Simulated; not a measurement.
A 6-atom cell of ZrSnO4 built on the cubic fluorite structure (relaxed group R-3m) was relaxed with 3 functionals in a plane-wave code, cell and atoms free, the symmetry of the start kept (meshes: PBE 8×8×8, r2SCAN 8×8×8, PBEsol 8×8×8). Note: simulated data, non-magnetic, for a generated structure that need not be the stable one.

The r2SCAN result:
```cif
data_structure
_symmetry_space_group_name_H-M 'P 1'
_symmetry_Int_Tables_number 1
_cell_length_a 6.3839
_cell_length_b 6.3839
_cell_length_c 6.3839
_cell_angle_alpha 32.201
_cell_angle_beta 32.201
_cell_angle_gamma 32.201
_cell_volume 65.66
loop_
_atom_site_label
_atom_site_type_symbol
_atom_site_fract_x
_atom_site_fract_y
_atom_site_fract_z
_atom_site_occupancy
Zr1 Zr 0.00000 0.00000 0.00000 1
O1 O 0.12499 0.12499 0.12499 1
O2 O 0.37620 0.37620 0.37620 1
Sn1 Sn 0.50000 0.50000 0.50000 1
O3 O 0.62380 0.62380 0.62380 1
O4 O 0.87501 0.87501 0.87501 1
```

The symmetry is R-3m (No. 166, trigonal); conventional cell a = 3.541 Å, c = 18.143 Å, 10.94 Å³ an atom. Zr has 8 O at 2.19–2.27 Å; O has 3 Sn at 2.18 Å and 1 Zr at 2.27 Å; O has 3 Zr at 2.19 Å and 1 Sn at 2.25 Å; Sn has 8 O at 2.18–2.25 Å.

Question: What lattice does PBEsol give?

Answer: a = 3.525 Å, c = 18.259 Å; the volume differs by -0.2 % from r2SCAN's. Zr has 8 O at 2.18–2.27 Å; O has 3 Sn at 2.18 Å and 1 Zr at 2.27 Å; O has 3 Zr at 2.18 Å and 1 Sn at 2.27 Å (further sites aren't listed).

Question: What lattice does PBE give?

Answer: a = 3.560 Å, c = 18.508 Å; the volume differs by +3.1 % from r2SCAN's. Zr has 8 O at 2.20–2.30 Å; O has 3 Sn at 2.20 Å and 1 Zr at 2.30 Å; O has 3 Zr at 2.20 Å and 1 Sn at 2.30 Å (further sites aren't listed).

Question: Held at the r2SCAN cell, what mean stress does PBE find, and does its sign point to its own minimum?

Answer: Yes. PBE +6.51 GPa, and its relaxed volume is +3.1 % from r2SCAN's. Compression counts positive, so a positive stress asks for a larger cell.

Wall times with 6 atoms in the input: PBE band structure, 3.2 s; PBEsol relaxation, 20 s; r2SCAN relaxation, 26 s; PBE relaxation, 30 s. They ran on 4 threads of AMD EPYC 7R43 (Zen 3). Launch command: `dft run input.yaml --threads 4 --pin off --max-ram 6451MiB --backend cpu --events-out ev --progress --plain --runs-dir out`. The times give a sense of scale, and aren't a controlled comparison. The hosts were shared, and the program was a development build.
